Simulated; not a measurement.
**Zone-centre phonons of Zn₂GeN₂: input and output**

These are results of an electronic-structure code, DFT PBE, scalar-relativistic, plane waves, PAW, not measurements.

It can be run as:
```bash
dft run input.yaml --threads 1 --pin off --backend cpu --events-out ev --progress --plain --runs-dir out  # memory cap (--max-ram) not shown
```

Input (bare energies are in eV):
```yaml
crystal:
  lattice:
    - [3.4631377437, 0.0, 0.0]
    - [-1.7315688718, 2.9991652629, 0.0]
    - [0.0, 0.0, 6.0816170708]
  atoms:
    - { symbol: Zn, position: [0.6666666667, 0.3333333333, 0.1529071533] }
    - { symbol: Zn, position: [0.3333333333, 0.6666666667, 0.8470928467] }
    - { symbol: Ge, position: [0.0, 0.0, 0.5] }
    - { symbol: "N", position: [0.6666666667, 0.3333333333, 0.7689016451] }
    - { symbol: "N", position: [0.3333333333, 0.6666666667, 0.2310983549] }
basis:
  ecutwfc: 420
kpoints:
  mp_grid: { grid: [12, 12, 6] }
hamiltonian:
  xc: pbe
scf:
  occupations: { method: gaussian, width: 0.01 }
output:
  eigenvalues: true
phonons:
  method: dfpt
  eigenvectors: true
```

The end of the output:
```
--- Phonons (Γ-DFPT): 6 representative perturbations + reference, on 242 of 864 k-points (Σ response iterations 22) ---
  k mesh reduced under 2 symmetry operations, with k and −k counted as one. Each operation leaves every solved perturbation unchanged. A smaller set is not used because it would not reduce the number of displacements ...
  ASR residual: 5.853e-6 → 0.000e0 eV/Å²; symmetrization residual: 5.458e-6 eV/Å²
  ASR residual per site (eV/Å²): 4.32e-6 4.32e-6 2.51e-6 5.85e-6 5.85e-6
  Γ frequencies (cm⁻¹): -191.37 -98.28 -98.28 0.00 0.00 0.00 115.71 115.71 161.65 207.79 332.73 332.73 337.51 393.62 393.62
  non-analytic LO–TO correction: not included (Born effective charges unavailable; polar crystals: no LO–TO splitting at Γ)
```

Its imaginary modes show that this cell, built by swapping an element in a database structure, isn't a minimum of the energy.

Negative frequencies stand for imaginary ones: the cell is unstable against these modes.

Cost: the PBE phonon run behind this needed 3.4 min of wall time on one thread (processor not recorded). The program was a development build.
